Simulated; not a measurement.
**YbP in the zincblende structure**

Level of theory: DFT, PBE+U (U_eff = 6 eV on Yb 4f), scalar-relativistic, collinear spin; plane waves to 420 eV with PAW datasets, Γ-centred 10×10×10 mesh, 0.05 eV Gaussian smearing; PAW files: the program's generated set soft_2.

```cif
data_structure
_symmetry_space_group_name_H-M 'F-43m'
_symmetry_Int_Tables_number 216
_cell_length_a 6.4487
_cell_length_b 6.4487
_cell_length_c 6.4487
_cell_angle_alpha 90.000
_cell_angle_beta 90.000
_cell_angle_gamma 90.000
_cell_volume 268.17
loop_
_atom_site_label
_atom_site_type_symbol
_atom_site_symmetry_multiplicity
_atom_site_Wyckoff_symbol
_atom_site_fract_x
_atom_site_fract_y
_atom_site_fract_z
_atom_site_occupancy
Yb1 Yb 4 a 0.00000 0.00000 0.00000 1
P1 P 4 d 0.25000 0.25000 0.75000 1
```

The start was a prototype's sites filled with these elements. The Crystallography Open Database lists the compound in space group Fm-3m (rock salt), so this is a trial structure.

Magnetic state: ferromagnetic, site spin moments Yb 0.18; P 0.51 μB.

The cell above was scaled in volume, its shape and atoms being fixed by the lattice's symmetry. Energies are counted from the cell above.

At this volume the pressure is -0.11 GPa; it isn't quite the equilibrium of this level of theory.

```csv
V (Å³/atom),ΔE (meV/atom),P from the stress (GPa)
31.677,9.25,1.83
32.180,4.47,1.24
32.851,0.82,0.53
33.521,0.00,-0.11
34.191,1.74,-0.69
34.862,5.78,-1.22
35.868,15.69,-1.91
36.873,29.62,-2.50
```

**Question.** Do the energies and the pressures agree? Compare −ΔE/ΔV between neighbouring points (1 meV/Å³ = 0.1602 GPa) with the mean of their pressures.

**Answer.** 
```tsv
interval (Å³/atom)	−ΔE/ΔV (GPa)	mean P (GPa)
31.68 to 32.18	1.5	1.5
32.18 to 32.85	0.9	0.9
32.85 to 33.52	0.2	0.2
33.52 to 34.19	-0.4	-0.4
34.19 to 34.86	-1.0	-1.0
34.86 to 35.87	-1.6	-1.6
35.87 to 36.87	-2.2	-2.2
```
They differ by 0.02 GPa at most.

**Question.** What do the two routes give for V0, B0 and B0′?

**Answer.** A third-order Birch–Murnaghan fit of the energies: V0 = 33.39 Å³/atom, B0 = 31 GPa, B0′ = 4.1. A polynomial of P in ln V, with B = −dP/d ln V at P = 0: V0 = 33.40 Å³/atom, B0 = 31 GPa, B0′ = 4.2.

B0·V0 = 31.0 GPa × 33.39 Å³ = 6.46 eV/atom sets the scale: near the minimum ΔE ≈ ½ B0 V0 x², with x = V/V0 − 1, and a pressure of 0.3 GPa squeezes the volume by about 1 %.

Open d and f shells can converge to several self-consistent states; this is the one that the run reached. Scalar-relativistic only: spin–orbit splittings of the heavy atoms' levels are missing. Site moments are of spin, integrated over atomic spheres. The run holds 0.9 f electrons more on Yb than the trivalent ion has, so it is divalent here. In such compounds it is trivalent as a rule, so this state is likely an artefact, and the extra f charge swells the ion.

Run times: 8 of the runs behind this (inputs of 2 atoms) took 25 to 51 s of wall time each (median 30 s), on 2 threads (processor not recorded). The program was a development build.
